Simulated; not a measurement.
Trial structure of ErInC, not yet relaxed:

```xyz
3
Lattice="4.6827 0.0000 0.0000 -2.3413 4.0553 0.0000 0.0000 0.0000 4.4110" Properties=species:S:1:pos:R:3 pbc="T T T"
Er    0.0000    0.0000    2.2055
In    2.3413    1.3518    0.0000
C     2.3413    1.3518    2.2055
```

Theory: DFT PBE, scalar-relativistic, plane waves, PAW, and for the lanthanide a 4f-in-core norm-conserving potential. Settings: cutoff 770 eV, Γ-centred mesh 6×6×4 on the computed 3-atom cell, Gaussian smearing of 0.10 eV; no spin polarisation.

The zero of energy is the elements' standard structures at the same level; no fitted shifts are applied.

Problem. What does a single point on this coarse mesh give?

Solution. The pressure is -9.3 GPa (the mean over three directions, positive in compression), the largest force is 0.00 eV/Å (symmetry fixes the atoms), and the energy is +0.58 eV/atom against the elements. The shortest distance is 2.21 Å.

Problem. Is it a good guess?

Solution. A rough one: relaxing gains about 0.37 eV/atom (the start's value is from the coarse mesh, so the gain is rough) in 11 ionic steps and ends at +0.21 eV/atom on the finer mesh. The symmetry stays P-6m2 (No. 187). The volume per atom shrinks by 21.7 %, from 27.9 to 21.9 Å³. The shortest distance goes from 2.21 Å (In–C) to 2.30 Å (In–C). The ratio c/a of the conventional cell changes by a factor of 1.20. Conventional cell: a = 4.062 Å, c = 4.592 Å. Er has 3 C at 2.34 Å, 6 In at 3.28 Å and 6 Er at 4.06 Å; In is surrounded by 2 C at 2.30 Å and 6 Er at 3.28 Å; C has 2 In at 2.30 Å and 3 Er at 2.34 Å.

The last run used a 12×12×10 mesh (in the run's order of axes) for its 3-atom cell and Gaussian smearing of 0.10 eV. The reference form of C is held partly by dispersion forces, which this level lacks. The relaxation can't lower the symmetry of the start, and the grade says only how near the guess is to its own end. Symmetry constrained the relaxation, so the result can be a saddle point. Another cell of ErInC relaxed alike, in P4/mmm, lies 215 meV/atom lower, so this cell isn't the stable form at this level.

The lanthanide is trivalent by construction, without f bands, f moments or other valences. The reference runs of the other elements, and any phases without the lanthanide, used 420 eV, which shifts energies against them by under 10 meV/atom. The lanthanide's reference is the lowest of its hcp, dhcp and fcc cells.

Wall time of the runs with 3 atoms in the input, where recorded: PBE single point, 14 s; PBE cell relaxation (3 runs), 97 s to 15 min each. They ran on one thread of Intel Xeon at 2.5 GHz (Skylake/Cascade Lake). Launch command: `dft run input.yaml --threads 1 --pin off --max-ram 2560MiB --backend cpu --events-out ev --progress --plain --runs-dir out`. Each time covers all that its run computed. The hosts were shared, so the times are rough. The program was a development build.
